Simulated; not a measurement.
This HfTi2O6 structure is the end of a relaxation. The cell was found from a structure generator's guess, not taken from experiment.

Level of theory: DFT PBE, scalar-relativistic, plane waves, PAW. Cutoff 420 eV, Γ-centred mesh, Gaussian smearing, no spin polarisation.

```yaml
crystal:
  lattice:
    - [3.51279, 0.00000, 0.00000]
    - [-1.75639, 3.04217, 0.00000]
    - [0.00000, 0.00000, 8.39608]
  atoms:
    - { symbol: Hf, position: [0.00000, 0.00000, 0.50000] }
    - { symbol: Ti, position: [0.33333, 0.66667, 0.15627] }
    - { symbol: Ti, position: [0.66667, 0.33333, 0.84373] }
    - { symbol: O, position: [0.00000, 0.00000, 0.23390] }
    - { symbol: O, position: [0.66667, 0.33333, 0.59207] }
    - { symbol: O, position: [0.33333, 0.66667, 0.92032] }
    - { symbol: O, position: [0.33333, 0.66667, 0.40793] }
    - { symbol: O, position: [0.00000, 0.00000, 0.76610] }
    - { symbol: O, position: [0.66667, 0.33333, 0.07968] }
```

The zero of energy is the elements' standard structures at the same level (O₂ as a molecule); no fitted shifts are applied.

(1) Find its symmetry and describe it.

(2) How far does it lie from the elements in energy?

(3) Is it a metal?

## Answers

(1) P-3m1 (No. 164), with Hf and Ti ordered on fluorite sites. Conventional cell: a = 3.513 Å, c = 8.396 Å. Around Hf lie 8 O at 2.17–2.23 Å, 6 Hf at 3.51 Å and 6 Ti at 3.53 Å; around Ti lie 1 O at 1.98 Å, 7 O at 2.11–2.13 Å, 9 Ti at 3.32–3.51 Å and 3 Hf at 3.53 Å; around O on its first site lie 3 Ti at 2.13 Å, 1 Hf at 2.23 Å and 6 O at 2.41–2.50 Å; O on its second site is surrounded by 1 Ti at 2.11 Å, 3 Hf at 2.17 Å and 6 O at 2.50–2.55 Å; 1 more site not described.

(2) −2.937 eV/atom. It lies below the elements, which doesn't yet make it stable against other compounds or structures.

(3) No, the gap on the 12×12×4 mesh is 1.53 eV.

The last run used a 12×12×4 mesh (in the run's order of axes) for its 9-atom cell and Gaussian smearing of 0.02 eV. Spin–orbit coupling, which can matter for Hf, is left out. Kohn–Sham gaps at this level usually fall short of measured ones. Symmetry constrained the relaxation, so the result can be a saddle point.

Wall time of the runs with 9 atoms in the input, where recorded: PBE single point, 27 s; PBE cell relaxation (2 runs), 43 s to 2.3 min each. They ran on one thread of Intel Xeon Platinum 8259CL (Skylake/Cascade Lake). Launch command: `dft run input.yaml --threads 1 --pin off --max-ram 2560MiB --backend cpu --events-out ev --progress --plain --runs-dir out`. The times give a sense of scale, and aren't a controlled comparison. The hosts were shared, so the times are rough. The program was a development build.
